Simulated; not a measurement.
This run works on a generated trial structure, not on a known crystal.

Input and command of a plane-wave DFT calculation:

```yaml
crystal:
  lattice:
    - [4.2904090864, 0.0, 0.0]
    - [0.0, 6.051534261, 0.0]
    - [0.0, 0.0, 12.9673454933]
  atoms:
    - { symbol: Zn, position: [0.0, 0.0, 0.5] }
    - { symbol: Cd, position: [0.0, 0.0, 0.8282386201] }
    - { symbol: Cd, position: [0.5, 0.5, 0.0] }
    - { symbol: Cd, position: [0.0, 0.0, 0.1717613799] }
    - { symbol: Cd, position: [0.5, 0.5, 0.3353542816] }
    - { symbol: Cd, position: [0.5, 0.5, 0.6646457184] }
    - { symbol: Te, position: [0.0, 0.5, 0.8317413583] }
    - { symbol: Te, position: [0.5, 0.0, 0.0] }
    - { symbol: Te, position: [0.0, 0.5, 0.1682586417] }
    - { symbol: Te, position: [0.5, 0.0, 0.3444289284] }
    - { symbol: Te, position: [0.0, 0.5, 0.5] }
    - { symbol: Te, position: [0.5, 0.0, 0.6555710716] }
basis:
  ecutwfc: 420
kpoints:
  mp_grid: { grid: [10, 6, 4] }
hamiltonian:
  xc: pbe
scf:
  occupations: { method: gaussian, width: 0.1 }
output:
  forces: true
  stress: true
  eigenvalues: true
  write_density: true
  write_potential: true
  elf: true
  volumetric_format: npy
relax:
  adjacent_minimum: "off"
  f_tol: 0.01
  max_steps: 80
  cell: { stress_tol: 0.05 }
```

```bash
dft run input.yaml --threads 1 --pin off --max-ram 2560MiB --backend cpu --events-out ev --progress --plain --runs-dir out
```

Processor: Intel(R) Xeon(R) 6975P-C (Granite Rapids), 1 thread, on a host shared with other jobs.

**Question.** Estimate time, memory and problem size.

**Answer.** About 7.7 min, peak memory 2 GiB. It solves 125 bands at 72 k points (after reduction by symmetry) with about 6541 plane waves (on the last cell), in 30 SCF iterations over 5 ionic steps.
